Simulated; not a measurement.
# HfH2: what a guessed cell relaxes into, part 2 of 2

The task: take a trial cell of HfH2 to zero force and stress.

DFT PBE, scalar-relativistic, plane waves, PAW. Earlier steps stand in the parts before.

### 4 Relaxation on the finer mesh

The end of the coarse run is made exact in the group found at a tolerance of 0.06 Å and reduced to its primitive cell.

File input.yaml:

```yaml
crystal:
  lattice:
    - [3.2944247675, 0.0, 0.0]
    - [-1.6472123838, 2.8530555395, 0.0]
    - [0.0, 0.0, 5.6172015854]
  atoms:
    - { symbol: Hf, position: [0.3333333333, 0.6666666667, 0.25] }
    - { symbol: Hf, position: [0.6666666667, 0.3333333333, 0.75] }
    - { symbol: H, position: [0.0, 0.0, 0.0] }
    - { symbol: H, position: [0.0, 0.0, 0.5] }
    - { symbol: H, position: [0.6666666667, 0.3333333333, 0.25] }
    - { symbol: H, position: [0.3333333333, 0.6666666667, 0.75] }
basis:
  ecutwfc: 420
kpoints:
  mp_grid: { grid: [15, 15, 8] }
hamiltonian:
  xc: pbe
scf:
  occupations: { method: gaussian, width: 0.1 }
output:
  forces: true
  stress: true
  eigenvalues: true
relax:
  adjacent_minimum: "off"
  f_tol: 0.01
  max_steps: 80
  cell: { stress_tol: 0.05 }
```

Command:

```console
$ dft run input.yaml --threads 1 --pin off --max-ram 2048MiB --backend cpu --events-out ev --progress --plain --runs-dir out
```

The log of the run, shortened:

```text
Warning: RAYON_NUM_THREADS=1 ignored (pool sized by the plan → 1); use --threads N
[...]
Pseudopotentials: kind: paw
Pseudopotential: Hf, paw, valence charge 26, recommended cutoff 420 eV (normal), Hf.paw
Pseudopotential: H, paw, valence charge 1, recommended cutoff 420 eV (normal), H.paw
Functional definition: PBE
[...]
Crystal: 6 atoms, lattice volume = 52.797 Å³
Basis set: ecut = 420 eV, 1051 PW (Γ), exchange–correlation on 48×48×80 points (8 copies of the dense FFT grid, shifted against one another)
Bands: 34, of which v1, the nominal top of the filled ones, is band 28 counted from 1 (27 counted from 0)
Symmetry: 24 space group operations
Space group: P63/mmc (ITA 194), of the structure as read, at distance tolerance 3.8e-5 Å
k-points: 135 of 1800
[...]
SCF iter   1: F=—  HF=-31507.146755 eV  |F-HF|=—  |Δ(HF+E_count)|=         —  Δρ=6.99e-3  dr2=2.29e-2  ethr=1.77e-3  ⟨swp⟩=4.6  Hψ=14755  notcnv=0
[...]
--- Band table (eV; the first three rows and the last of 135) ---
[...]
--- Relaxed structure (3 steps of the walk, 2 accepted, 1 SCFs on fresh bases) ---
  F+E_penalty+E_count = -31507.14370868 eV   max|allowed force component| = 8.004e-17 eV/Å   (the final SCF, on the basis selected at the relaxed cell)
  cell:  # Å, volume = 52.8089 Å³
    - [3.2883548466815204, 2.8814383700663e-11, 1.2661101772907296e-19]
    - [-1.644177423365714, 2.847798833869472, -6.330550886549708e-20]
    - [2.1587975434570526e-19, 3.8449965574699824e-34, 5.639218014210156]
  atoms:
    - { symbol: Hf, position: [0.3333333333333332, 0.6666666666666665, 0.24999999999999997] }
    - { symbol: Hf, position: [0.6666666666666665, 0.3333333333333333, 0.7499999999999998] }
    - { symbol: H, position: [5.6169288714743414e-36, 9.609961075359343e-36, 1.071446517399915e-36] }
    - { symbol: H, position: [-6.018531076210112e-36, -1.6407250616641487e-36, 0.49999999999999994] }
    - { symbol: H, position: [0.6666666666666665, 0.3333333333333333, 0.24999999999999997] }
    - { symbol: H, position: [0.3333333333333332, 0.6666666666666665, 0.7499999999999998] }
```

Wall time 48 s (1 thread of Arm Neoverse V2, shared host); peak memory 0.52 GiB.

The steps of the relaxation:

| step | energy from step 1 (eV/cell) | largest force component (eV/Å) | pressure (GPa) | volume (Å³) |
| --- | --- | --- | --- | --- |
| 1 | 0.0000 | 0.0000 | -0.20 | 52.80 |
| 2 | 0.0009 | 0.0000 | -0.05 | 52.95 |
| 3 | -0.0007 | 0.0000 | -0.02 | 52.81 |
| 4 | -0.0007 | 0.0000 | -0.02 | 52.81 |

Step 1 is the start. Step 4 repeats the geometry before it on a plane-wave basis chosen anew for that cell, so its energy need not be comparable with the rows above. Step 2 was tried and not accepted.

|  | before | after | change |
| --- | --- | --- | --- |
| a (Å) | 3.294 | 3.288 | -0.2 % |
| b (Å) | 3.294 | 3.288 | -0.2 % |
| c (Å) | 5.617 | 5.639 | +0.4 % |
| volume (Å³/atom) | 8.80 | 8.80 | 0.0 % |
| shortest distance (Å) | 1.902 | 1.899 | -0.2 % |
| space group (0.01 Å) | P6_3/mmc | P6_3/mmc | same |

Forces and stress were held to the start's 24 operations: a distortion of lower symmetry was not tested.

### 5 Results

The summary covers parts 1 to 2. Changes of volume or cell count from the first structure of part 1.

```
                                                              quantity                                                                       value
                                symmetry at the end (tolerance 0.05 Å)                                              space group P6_3/mmc (No. 194)
                                                     conventional cell  a = 3.288 Å, b = 3.288 Å, c = 5.639 Å, α = 90.00°, β = 90.00°, γ = 120.00°
                                                                volume                                                                8.80 Å³/atom
energy over the elements (uncorrected; H, N, O, F and Cl as molecules)                                                               -0.15 eV/atom
                                                       gap on the mesh                                                                none (metal)
```

In words: The space group P6_3/mmc (No. 194) is kept, and the volume per atom shrinks by 33.7 % from the first guess. A negative formation energy is needed for stability but isn't enough; other structures and compounds were not set against it here. No finished test with a distortion of lower symmetry is shown, so the end may be a saddle point. Spin-orbit coupling is left out for Hf.
